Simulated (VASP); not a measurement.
Na3Sb: equation of state with PBE

The system is Na3Sb.

```
Na Sb
1.0
    -3.12803    3.22172    3.22851
     3.08540   -3.19555    3.15971
     3.18201    3.24953   -3.20234
Na Sb
3 1
Cartesian
  3.1337 0.0270 -0.0213
  0.0270 3.2356 0.0131
  -0.0213 0.0131 3.1941
  0.0000 0.0000 0.0000
```

The cell was built by a generator and needn't be a form met in nature.

The cell isn't the ideal one: cell strained at random at fixed volume.

| Item | Value |
| --- | --- |
| Program | VASP 6.6.1 |
| Task | equation of state |
| Functional | PBE |
| Potentials or basis | VASP PAW PBE potentials, release 54 (Na_pv, Sb) |
| Cutoff | 520 eV |
| k mesh | 5 × 5 × 5 |
| Occupations | methfessel-paxton, width 0.2 eV |
| Spin | no spin polarisation |
| Further INCAR settings | ALGO = Normal; EDIFF = 1.00e-06 |

| Item | Value |
| --- | --- |
| Equilibrium volume | 30.64 Å³/atom |
| Bulk modulus at fixed shape and positions | 17.1 GPa |
| Pressure derivative of the bulk modulus | 4.1 |

Energy against volume, from the lowest point:
```tsv
volume (Å³/atom)	energy (meV/atom)
30.439	0.00
31.087	0.26
31.735	1.88
32.382	4.71
33.030	8.63
33.678	13.54
34.325	19.31
```

Wall time 10 min on 1 thread of Intel(R) Xeon(R) Platinum 8488C (Sapphire Rapids) (shared host), peak memory 0.32 GiB.

Caveat: the cell was scaled at fixed shape and fractional positions, which overstates the stiffness of a crystal with free parameters, most of all of layers and chains. The run has no spin-orbit coupling, so splittings on Sb are missing.
